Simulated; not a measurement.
# TiAs under changes of volume

One of the cells (23.927 Å³/atom); the others are scaled copies at fixed shape and fractional positions:

```xyz
2
Lattice="0.0000 2.8816 2.8816 2.8816 0.0000 2.8816 2.8816 2.8816 0.0000" Properties=species:S:1:pos:R:3 pbc="T T T"
Ti    0.0000    0.0000    0.0000
As    4.3224    4.3224    4.3224
```

The cell was built by a generator and needn't be a form met in nature.

| Quantity | Value |
| --- | --- |
| Program | unnamed code |
| Functional | PBE |
| Potentials or basis | built-in PAW |
| Cutoff | 420 eV (not typed: the program's choice for these potentials) |
| k mesh | 8 × 8 × 8 |
| Occupations | fermi-dirac, width 0.05 eV |
| Spin | no spin polarisation |

```csv
volume (Å³/atom),energy over the lowest point (meV/atom),pressure (GPa)
22.491,22.18,5.2
22.970,9.53,3.3
23.448,2.31,1.6
23.927,0.00,0.0
24.405,2.12,-1.4
24.884,8.25,-2.6
25.363,?,?
```

Task: What does the run at 25.363 Å³/atom give?

Result: Energy over the lowest point 18.00 meV/atom; pressure -3.8 GPa.

Worked out: A Birch-Murnaghan fit of order 3 (a polynomial in V^(-2/3)) to the other rows has its minimum at 23.93 Å³/atom with B0 = V·E''(V) = 74 GPa and B' = 4.0. It gives 18.02 meV/atom at 25.363 Å³/atom, against the run's 18.00, and -dE/dV = -3.8 GPa, against -3.8.

Energies are extrapolated to zero smearing.

Timing: 7 timed runs behind this (PBE single point; inputs of 2 atoms) took 1.4 to 2.1 s of wall time each (median 1.9 s), on one thread of Intel Xeon at 2.3 GHz. Launch command: `dft run input.yaml --threads 1 --pin off --max-ram 3584MiB --backend cpu --events-out ev --progress --plain --runs-dir out`. The hosts were shared, so the times are rough. The program was a development build.
